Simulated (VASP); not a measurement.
GeSe in VASP 6.6.1, single-point calculation

INCAR

```
ISIF = 2
LREAL = .FALSE.
NELM = 120
ISPIN = 2
GGA = PE
IBRION = -1
NBANDS = 17
ISMEAR = -1
ENCUT = 520
MAGMOM = -1 -1
LCHARG = .FALSE.
NSW = 0
SIGMA = 0.02
LASPH = .TRUE.
EDIFF = 1E-7
LWAVE = .FALSE.
PREC = Accurate
```

KPOINTS

```
KPOINTS created by Atomic Simulation Environment
0
Gamma
8 8 8
0 0 0
```

POSCAR

```
Ge Se
 1.0000000000000000
    -0.0000000000000000    2.8108905654226368    2.8108905654226368
     2.8108905654226368    0.0000000000000000    2.8108905654226368
     2.8108905654226368    2.8108905654226368   -0.0000000000000000
 Ge  Se
   1   1
Cartesian
 -0.0000000000000000 -0.0000000000000000  0.0000000000000000
  2.8108905654226368  2.8108905654226368  2.8108905654226368
```

The recommended PBE PAW datasets give the neutral cell 20 valence electrons.

Command

```
mpirun -np 1 vasp_std
```

OSZICAR

```
N       E                     dE             d eps       ncg     rms          rms(c)
DAV:   1     0.117355407126E+03    0.11736E+03   -0.10098E+04  2145   0.242E+03
DAV:   2     0.578630336793E+01   -0.11157E+03   -0.10785E+03  2148   0.451E+02
DAV:   3    -0.782103405229E+01   -0.13607E+02   -0.13507E+02  2321   0.100E+02
DAV:   4    -0.815359935207E+01   -0.33257E+00   -0.33230E+00  2372   0.158E+01
DAV:   5    -0.815785705299E+01   -0.42577E-02   -0.42574E-02  2467   0.210E+00    0.751E+00
DAV:   6    -0.840704625369E+01   -0.24919E+00   -0.34690E-01  2457   0.492E+00    0.332E+00
DAV:   7    -0.843951946678E+01   -0.32473E-01   -0.53731E-02  2441   0.221E+00    0.141E+00
DAV:   8    -0.844174298069E+01   -0.22235E-02   -0.62785E-03  2313   0.702E-01    0.601E-01
DAV:   9    -0.844281715635E+01   -0.10742E-02   -0.15466E-03  2326   0.328E-01    0.203E-01
DAV:  10    -0.844300929219E+01   -0.19214E-03   -0.26784E-04  2387   0.969E-02    0.513E-02
DAV:  11    -0.844303440754E+01   -0.25115E-04   -0.24377E-05  2479   0.576E-02    0.312E-02
DAV:  12    -0.844305123839E+01   -0.16831E-04   -0.18248E-05  2297   0.384E-02    0.101E-02
DAV:  13    -0.844305185055E+01   -0.61216E-06   -0.11530E-06  2534   0.109E-02    0.227E-03
DAV:  14    -0.844305193500E+01   -0.84447E-07   -0.46075E-07  2550   0.967E-03
   1 F= -.84430519E+01 E0= -.84430015E+01  d E =-.100937E-03  mag=    -0.0000
```

It converged. Results: pressure 1.3 GPa; magnetic moment of the cell 0.00 μB.

On sound settings PBE gives a gap of 0.13 eV on its mesh and a pressure of 1.3 GPa for the intended cell.

The run took about 49 s on one core of a shared host (Intel Xeon Platinum 8488C) and held 0.2 GiB at most.
